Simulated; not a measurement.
All numbers below come from an electronic-structure code, DFT PBE, scalar-relativistic, plane waves, PAW. Settings: cutoff 420 eV, Γ-centred meshes spaced at most about 0.3 Å⁻¹ (2π included), Gaussian smearing. No spin polarisation.

These are static total energies at zero pressure.

Question: Which of these relaxed structures of Sn3TeS2 is the lowest in energy?
A. Space group Cm (No. 8), monoclinic, a = 7.570 Å, b = 4.269 Å, c = 10.381 Å, β = 90.7°. Sn on its first site is surrounded by 3 S at 2.76–2.83 Å and 3 S at 3.14–3.23 Å; Sn on its second site is surrounded by 1 S at 2.77 Å, 2 Te at 3.08 Å, 2 S at 3.11 Å and 1 Te at 3.32 Å; Te is surrounded by 3 Sn at 3.06–3.08 Å and 3 Sn at 3.27–3.32 Å; S on its first site is surrounded by 3 Sn at 2.76–2.83 Å and 3 Sn at 3.14–3.17 Å; 2 more sites not described.
B. Space group Immm (No. 71), orthorhombic, a = 4.254 Å, b = 6.106 Å, c = 12.775 Å. Sn on a site of symmetry mmm has 4 S at 2.97 Å and 2 Te at 3.05 Å; around Sn on a site of symmetry mm2 lie 4 S at 2.90–3.07 Å and 2 Te at 3.16 Å; around Te lie 6 Sn at 3.05–3.16 Å; S is surrounded by 6 Sn at 2.90–3.07 Å.

Answer: A. The other, B, lies 29 meV/atom higher. Counting S or Te atoms around Sn (for each partner element, those within 1.25 times its shortest distance or 1.15 times the sum of covalent radii, where it is the nearest in units of that sum or under 1.3): A has Sn 6; B has Sn 6. Origin: A, invented, then shaken at random and relaxed again; B, invented.

Spin–orbit coupling, which can matter for Te, is left out. Cells relaxed within their symmetry can be saddle points. Some structure types and database cells were kept out of the candidates from the start, so a known form may be missing.
